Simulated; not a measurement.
Level of theory: DFT PBE, scalar-relativistic, plane waves, PAW. All cells share a 420 eV cutoff and Γ-centred k meshes spaced at most about 0.3 Å⁻¹ (about 0.25 or finer for metals, 2π included). Spin is collinear in cells that carry moments; the others ran without spin or lost their moments.

All energies are static (0 K, no zero-point motion).

Compare these two cells of ScF, each relaxed at this level.

1. (parallel moments up to 0.3 μB) Space group R-3m (No. 166), trigonal, a = 3.266 Å, c = 24.102 Å. Around Sc lie 3 F at 2.20 Å; around F lie 3 Sc at 2.20 Å.

2. (no moments) Space group P4/nmm (No. 129), tetragonal, a = 3.495 Å, c = 5.196 Å. Sc is surrounded by 4 F at 2.24 Å; around F lie 4 Sc at 2.24 Å and 4 F at 2.47 Å.

Question: Which form is favoured at zero pressure, and by what margin per atom?

Answer: Cell 1 is lower, by 25 meV/atom. Cell 1 has space group R-3m (No. 166), 18.6 Å³/atom and no gap on its mesh; cell 2 has the litharge type, space group P4/nmm (No. 129), 15.9 Å³/atom and no gap. Counting F atoms around Sc (those within 1.25 times the shortest such distance or 1.15 times the sum of covalent radii, 1.27 where that leaves under three), cell 1 has Sc 3 and cell 2 has Sc 4. Their magnetic states differ too, which can make part of the margin. Both come from invented guesses.

For metals, differences of a few meV/atom aren't resolved. Weakly bound directions are ill-defined at this level, which has no dispersion term (R-3m), and this can change margins and order among such cells. The magnetic state reached may not be the lowest. Cells relaxed within their symmetry can be saddle points. Some candidate types were left out of the draw beforehand, so a known form may be missing.
